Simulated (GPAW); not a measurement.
The system is SnS.

```xyz
2
Lattice="3.6632 0.0000 0.0000 0.0000 3.6632 0.0000 0.0000 0.0000 3.6632" Properties=species:S:1:pos:R:3 pbc="T T T"
Sn    0.0000    0.0000    0.0000
S     1.8316    1.8316    1.8316
```

The cell was built by a generator and needn't be a form met in nature.

* Program: GPAW 26.7.0
* Task: relaxation of cell and atoms
* Functional: revPBE
* Potentials or basis: the program's PAW data sets (release 1.2.1) made for this functional
* Cutoff: 600 eV
* Basis: pw
* k mesh: 7 × 7 × 7
* Occupations: fermi-dirac, width 0.05 eV
* Spin: no spin polarisation

At the start: pressure -3.5 GPa; volume 24.58 Å³/atom.

Problem. Where does the relaxation end?

Solution. Over 4 steps the energy falls by 20.1 meV/atom and the volume is 22.86 Å³/atom (-7.0 %); space group Pm-3m (No. 221, to 0.05 Å).

The path:
| step | energy change (eV) | largest force (eV/Å) | pressure (GPa) | volume (Å³) |
| --- | --- | --- | --- | --- |
| 1 | 0.0000 | 0.0000 | -3.54 | 49.16 |
| 2 | -0.0117 | 0.0000 | -3.06 | 48.59 |
| 3 | -0.0398 | 0.0000 | 0.40 | 45.40 |
| 4 | -0.0402 | 0.0000 | -0.03 | 45.73 |

Final structure:
```cif
data_structure
_symmetry_space_group_name_H-M 'P 1'
_symmetry_Int_Tables_number 1
_cell_length_a 3.5760
_cell_length_b 3.5760
_cell_length_c 3.5760
_cell_angle_alpha 90.000
_cell_angle_beta 90.000
_cell_angle_gamma 90.000
_cell_volume 45.73
loop_
_atom_site_label
_atom_site_type_symbol
_atom_site_fract_x
_atom_site_fract_y
_atom_site_fract_z
_atom_site_occupancy
Sn1 Sn 0.00000 0.00000 0.00000 1
S1 S 0.50000 0.50000 0.50000 1
```

Caveat: the real-space grid changes only in steps as the cell moves.

Time and hardware: the revPBE cell relaxation behind this (2 atoms in its input) took 38 s of wall time on one thread of Arm Neoverse V2. The host was shared with other jobs.
